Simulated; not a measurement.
What a change of settings does to a run on PdS

The structure comes from a relaxation in the same program, started in the rocksalt type, and has space group Fm-3m. Whether it is a known phase or the ground state wasn't checked.

First run: DFT, PBE, all-electron LAPW, scalar-relativistic.

Command: `dft run input.yaml --threads 1 --pin off --max-ram 2048MiB --backend cpu --events-out ev --progress --plain --runs-dir out` The run took 18 s on 1 thread of Arm Neoverse V2, with other jobs on the host.

```yaml
crystal:
  lattice:
    - [0.0, 2.5265422312, 2.5265422312]
    - [2.5265422312, 0.0, 2.5265422312]
    - [2.5265422312, 2.5265422312, 0.0]
  atoms:
    - { symbol: Pd, position: [0.0, 0.0, 0.0] }
    - { symbol: S, position: [0.5, 0.5, 0.5] }
kpoints:
  mp_grid: { grid: [12, 12, 12] }
scf:
  occupations: { method: fermi_dirac, width: 0.08 }
hamiltonian:
  xc: pbe
  pseudopotentials: { kind: all_electron, lapw: { basis_error: 0.001 } }
output:
  forces: true
  stress: true
  eigenvalues: true
basis:
  ecutwfc: 320
```

Result: converged; pressure 0.04 GPa; no gap on the k mesh; 7 SCF iterations.

Spin polarisation is left out, and whether a magnetic state lies lower isn't shown here.

The input is then changed:

```diff
@@ -8,7 +8,8 @@
     - { symbol: S, position: [0.5, 0.5, 0.5] }
 kpoints:
-  mp_grid: { grid: [12, 12, 12] }
+  mp_grid: { grid: [12, 12, 12], shift: [0.5, 0.5, 0.5] }
 scf:
   occupations: { method: fermi_dirac, width: 0.08 }
+  n_extra_bands: 16
 hamiltonian:
   xc: pbe
@@ -20,3 +21,4 @@
 basis:
   ecutwfc: 320
+  xc_grid: 3
```

(1) What does the second run give?

Answers

(1) It converged; energy at zero smearing -1.4 meV/atom from the first run; pressure 0.15 GPa; no gap on the k mesh; 7 SCF iterations.
